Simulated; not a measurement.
This input for zincblende-structured LuP was spoiled on purpose:

```yaml
crystal:
  lattice:
    - [0.0, 2.14804405, 2.14804405]
    - [2.14804405, 0.0, 2.14804405]
    - [2.14804405, 2.14804405, 0.0]
  atoms:
    - { symbol: Lu, position: [0.0, 0.0, 0.0] }
    - { symbol: P, position: [0.25, 0.25, 0.25] }
basis:
  ecutwfc: 500
  ecutrho_ratio: 4
kpoints:
  mp_grid: { grid: [6, 6, 6] }
hamiltonian:
  xc: r2scan
scf:
  occupations: { method: gaussian, width: 0.05 }
  max_iter: 50
output:
  forces: true
  stress: true
```

Launched as:
```sh
dft run input.yaml --threads 2 --pin off --max-ram 2662MiB --backend cpu --events-out ev --progress --plain --runs-dir out
```

What the program printed:

```
SCF iter   1: F=—  HF=-15485.649445 eV  |F-HF|=—  |Δ(HF+E_count)|=         —  Δρ=8.81e-2  dr2=1.74e0  dr2_τ=8.04e-1
SCF iter   2: F=—  HF=-15485.583805 eV  |F-HF|=—  |Δ(HF+E_count)|=   6.56e-2  Δρ=7.43e-2  dr2=7.73e-1  dr2_τ=7.09e-2
SCF iter   3: F=—  HF=-15485.255144 eV  |F-HF|=—  |Δ(HF+E_count)|=   3.29e-1  Δρ=2.61e-2  dr2=1.16e-1  dr2_τ=6.81e-3
SCF iter   4: F=—  HF=-15485.229745 eV  |F-HF|=—  |Δ(HF+E_count)|=   2.54e-2  Δρ=8.54e-3  dr2=9.07e-3  dr2_τ=8.93e-4
SCF iter   5: F=—  HF=-15485.237179 eV  |F-HF|=—  |Δ(HF+E_count)|=   7.43e-3  Δρ=2.05e-3  dr2=6.29e-4  dr2_τ=4.00e-5
SCF iter   6: F=—  HF=-15485.237160 eV  |F-HF|=—  |Δ(HF+E_count)|=   1.92e-5  Δρ=7.66e-4  dr2=8.81e-5  dr2_τ=1.32e-6
SCF iter   7: F=—  HF=-15485.237152 eV  |F-HF|=—  |Δ(HF+E_count)|=   7.82e-6  Δρ=7.84e-5  dr2=8.42e-7  dr2_τ=2.92e-8
SCF iter   8: F=-15485.237153 eV  HF=-15485.237153 eV  |F-HF|=1.55e-8  |Δ(HF+E_count)|=   3.75e-7  Δρ=2.08e-5  dr2=4.96e-8  dr2_τ=4.37e-9
```

```
SCF 1 converged in 8 iterations: F = -15485.237153 eV  dr2 = 4.96e-8
SCF converged after 8 iterations
Free energy (F): -15485.237153 eV
E sigma→0 (E₀):  -15485.235893 eV
Entropy (-TS):   -0.002520 eV (-1.260 meV/atom)
Fermi energy:    28.474153 eV
--- Forces (eV/Å), atoms counted from 1 ---
  atom   1  Lu     0.00000000     0.00000000     0.00000000
  atom   2  P      0.00000000     0.00000000     0.00000000
--- Stress (GPa, compression-positive) ---
      356.619924       0.000000       0.000000
        0.000000     356.619924       0.000000
        0.000000       0.000000     356.619924
  P = ⅓ Tr σ = 356.6199 GPa (3566.199 kbar)
```

Problem. What is wrong with it?

Solution. A lattice far too small. Against the sound input: crystal.lattice: changed (the cap on iterations is only a precaution).

The run converged all the same; its pressure of 357 GPa shows the fault against the sound run's. Its energy lies 10062 meV/atom from the sound one. Cost: 0.75 s on 2 threads of AMD EPYC 9R45 96-Core Processor (Zen 5) (shared host), peak memory 0.4 GiB. The run before the change (r²SCAN, 500 eV, 6×6×6 mesh) gave:

| run | P (GPa) | gap on the mesh (eV) | cell moment (μB) | largest force component (eV/Å) |
| --- | --- | --- | --- | --- |
| sound | 0.0 | 1.98 | – | 0.000 |
| spoiled | 356.6 | metal | – | 0.000 |

This is a trial structure: such lanthanide and actinide compounds mostly take the rock-salt structure.

Of that run: Kohn–Sham gaps of semilocal functionals lie under measured ones, often by a third or more.
